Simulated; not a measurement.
**BaO: the band gap up the ladder of functionals**

One table from this session's results is given with a row withheld; the runs are named, their logs left out.

The runs shown are made with an electronic-structure code. PAW datasets, plane waves. No spin polarisation. The prototype was imposed, so other structures may be more stable.

## Starting point

The cell was relaxed beforehand with r2SCAN.

It is cubic, Pm-3m (No. 221); a = 3.319 Å in the conventional setting, 18.28 Å³ an atom. Ba has 8 O at 2.87 Å; O has 8 Ba at 2.87 Å.

As a file:

```
CELL_PARAMETERS angstrom
3.31891 0.00000 0.00000
0.00000 3.31891 0.00000
0.00000 0.00000 3.31891
ATOMIC_POSITIONS crystal
Ba 0.00000 0.00000 0.00000
O 0.50000 0.50000 0.50000
```

The first run:

Input file input.yaml:

```yaml
crystal:
  lattice:
    - [3.3189077047, 0.0, 0.0]
    - [0.0, 3.3189077047, 0.0]
    - [0.0, 0.0, 3.3189077047]
  atoms:
    - { symbol: Ba, position: [0.0, 0.0, 0.0] }
    - { symbol: O, position: [0.5, 0.5, 0.5] }
kpoints:
  mp_grid: { grid: [8, 8, 8] }
  band_path:
    path:
      - [[0.0, 0.0, 0.0], [4.42196776933e-51, 0.5, 9.671504983591e-36], [0.5, 0.5, 2.901451495077e-35], [0.0, 0.0, 0.0], [0.5, 0.5, 0.5], [4.42196776933e-51, 0.5, 9.671504983591e-36]]
      - [[0.5, 0.5, 0.5], [0.5, 0.5, 2.901451495077e-35]]
    npoints: 10
hamiltonian:
  xc: pbe
scf:
  occupations: { method: fermi_dirac, width: 0.02 }
  n_extra_bands: 4
output:
  forces: true
  stress: true
  eigenvalues: true
```

On the command line:

```sh
$ dft run input.yaml --threads 2 --pin off --max-ram 2211MiB --backend cpu --events-out ev --progress --plain --runs-dir out
```

Among the steps run: PBE bands along the symmetry lines; r2SCAN at the same geometry; HSE06 at the same geometry; Single point with PBE+SOC; PBE0; Single point with LDA; G0W0 on PBE; DDH-PBE0 at the same geometry; Single point with HSE06+SOC; LC-ωPBE; r2SCAN0 at the same geometry.

One of the session's tables, all rows but one given; the rest of the session is left out.

| level | gap (eV) |
| --- | --- |
| PBE | ? |
| r2SCAN | 2.27 |
| HSE06 | 3.17 |
| PBE+SOC | 1.80 |
| PBE0 | 3.91 |
| LDA | 1.78 |
| G0W0@PBE (109 empty bands) | 2.83 |
| G0W0@PBE (270 empty bands) | 2.99 |
| DDH-PBE0 | 3.41 |
| HSE06+SOC | 3.11 |
| LC-ωPBE | 8.54 |
| r2SCAN0 | 4.22 |

Estimate the missing values for PBE.

**Answer.** gap (eV): 1.86. In the column «gap (eV)» it lies between PBE+SOC (1.80) and r2SCAN (2.27).

Meshes: PBE 8×8×8, r2SCAN 8×8×8, HSE06 6×6×6, PBE+SOC 8×8×8, PBE0 6×6×6, LDA 8×8×8, DDH-PBE0 6×6×6, HSE06+SOC 4×4×4, LC-ωPBE 6×6×6, r2SCAN0 6×6×6.

In words: The gap runs from 1.78 eV (LDA) to 8.54 eV (LC-ωPBE). Against G0W0@PBE, PBE is short by 1.13 eV, at 62 % of it, and r2SCAN 76 %. PBE0 lies 0.74 eV above HSE06, which differs from it by screening the long-range exchange. The G0W0 figures hold for the stated bands, cutoff and mesh and aren't extrapolated.

Caveats from the session: Warnings in the runs' records: stress scf threshold loose, stress exchange threshold loose.

Timing: 12 timed runs behind this (inputs of 2 atoms) took 4.6 s to 4.3 min of wall time each (median 82 s), on 2 threads (processor not recorded). For example: PBE band structure, 4.6 s; LDA single point, 6.5 s; r2SCAN single point, 6.6 s; r2SCAN0 single point, 2.2 min; HSE06 single point, 2.5 min; PBE0 single point, 4.3 min. This isn't a like-for-like benchmark. The program was a development build.
